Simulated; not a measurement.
Convex hull of Be–Sn

All numbers below come from DFT PBE, scalar-relativistic, plane waves, PAW. All cells share a 420 eV cutoff and Γ-centred k meshes spaced at most about 0.3 Å⁻¹ (about 0.25 or finer for metals, 2π included). No spin polarisation.

The zero of energy is the elements' standard structures at the same level; no fitted shifts are applied. The references include grey tin.

These are static total energies at zero pressure.

Database cells and invented structures were relaxed alike (other known phases may be missing); the table has the lowest at each composition (cells that fell apart into unbonded atoms are left out).

```
phase  lowest structure                                        reached from  V (Å³/atom)  ΔE_f (eV/atom)  above hull (eV/atom)  gap on mesh (eV)
Be5Sn     Pmma (No. 51)  a relaxed cell, shaken at random and relaxed again         11.4           0.354                 0.354              0.00
Be3Sn  I4/mmm (No. 139)                         TiAl3 (D0_22) type (I4/mmm)         13.0           0.599                 0.599              0.00
Be2Sn   Fm-3m (No. 225)                                  Mg2Si type (Fm-3m)         16.4           0.555                 0.555              0.00
 BeSn   Fm-3m (No. 225)                              rock salt type (Fm-3m)         18.3           0.523                 0.523              0.00
BeSn3  I4/mmm (No. 139)                         TiAl3 (D0_22) type (I4/mmm)         23.8           0.487                 0.487              0.00
```

No compound lies below the elements; the nearest is Be5Sn at 0.354 eV/atom.

Be5Sn in this cell would release 0.35 eV/atom by parting into 83.3 % Be + 16.7 % Sn (shares of atoms). BeSn3 in this cell would release 0.49 eV/atom by parting into 25.0 % Be + 75.0 % Sn (shares of atoms). BeSn in this cell would release 0.52 eV/atom by parting into 50.0 % Be + 50.0 % Sn (shares of atoms). Some types were kept out of the candidates beforehand, so the set may lack a known form.
